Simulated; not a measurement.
The cell of AlAgC6N6 is invented: cyanide-bridged rock-salt net of two metals, 0 guest cations a cell (Fm-3m, No. 225). The dimensions are guesses.

```cif
data_structure
_symmetry_space_group_name_H-M 'P 1'
_symmetry_Int_Tables_number 1
_cell_length_a 7.2896
_cell_length_b 7.2896
_cell_length_c 7.2896
_cell_angle_alpha 60.000
_cell_angle_beta 60.000
_cell_angle_gamma 60.000
_cell_volume 273.90
loop_
_atom_site_label
_atom_site_type_symbol
_atom_site_fract_x
_atom_site_fract_y
_atom_site_fract_z
_atom_site_occupancy
Al1 Al 0.50000 0.50000 0.50000 1
Ag1 Ag 0.00000 0.00000 0.00000 1
C1 C 0.80386 0.19614 0.19614 1
C2 C 0.19614 0.80386 0.19614 1
C3 C 0.19614 0.19614 0.80386 1
C4 C 0.19614 0.80386 0.80386 1
C5 C 0.80386 0.19614 0.80386 1
C6 C 0.80386 0.80386 0.19614 1
N1 N 0.69037 0.30963 0.30963 1
N2 N 0.30963 0.69037 0.30963 1
N3 N 0.30963 0.30963 0.69037 1
N4 N 0.30963 0.69037 0.69037 1
N5 N 0.69037 0.30963 0.69037 1
N6 N 0.69037 0.69037 0.30963 1
```

Level of theory: DFT PBE, scalar-relativistic, plane waves, PAW. Cutoff 420 eV, Gaussian smearing, Γ-centred meshes. Cell and atoms relax first on a coarse mesh and then on a converged one. In between, the cell is made exact in the group found at 0.06 Å. The steps can't lower the symmetry of their start. Collinear spin is switched on along the way, since trial moments persisted in a coarse test.

A guess keeps its type if space group and coordination stay and the shape of the cell changes little (axis ratios within about 15 %, angles within 6°); the volume may change.

**Question.** Does this structure survive the relaxation?

**Answer.** It keeps its type. The symmetry stays Fm-3m (No. 225). The volume per atom grows by 12.1 %, from 19.6 to 21.9 Å³. The shortest distance goes from 1.17 Å (C–N) to 1.16 Å (C–N). Counting neighbours within 15 % of an atom's shortest distance, the start has Ag 6, Al 6, C 1, N 1 and the end Ag 6, Al 6, C 1, N 1.

Energies over the elements count from the elements' standard structures at the same level (N₂ as a molecule), with no fitted energy shifts.

**Question.** At what energy does it end?

**Answer.** +0.465 eV/atom. The separate elements lie lower, so it is unstable against them.

The last run used collinear spin, a 6×6×6 mesh for its 14-atom cell and Gaussian smearing of 0.02 eV. The reference form of C is held partly by dispersion forces, which this level lacks. Another magnetic order may lie lower. Symmetry constrained the relaxation, so the result can be a saddle point.

Wall times with 14 atoms in the input, where recorded: PBE single point, 53 s; PBE cell relaxation (2 runs), 3.7 to 4.2 min each. They ran on one thread of Arm Neoverse N1. Launch command: `dft run input.yaml --threads 1 --pin off --max-ram 2560MiB --backend cpu --events-out ev --progress --plain --runs-dir out`. Each time covers all that its run computed. The hosts were shared, and the program was a development build.
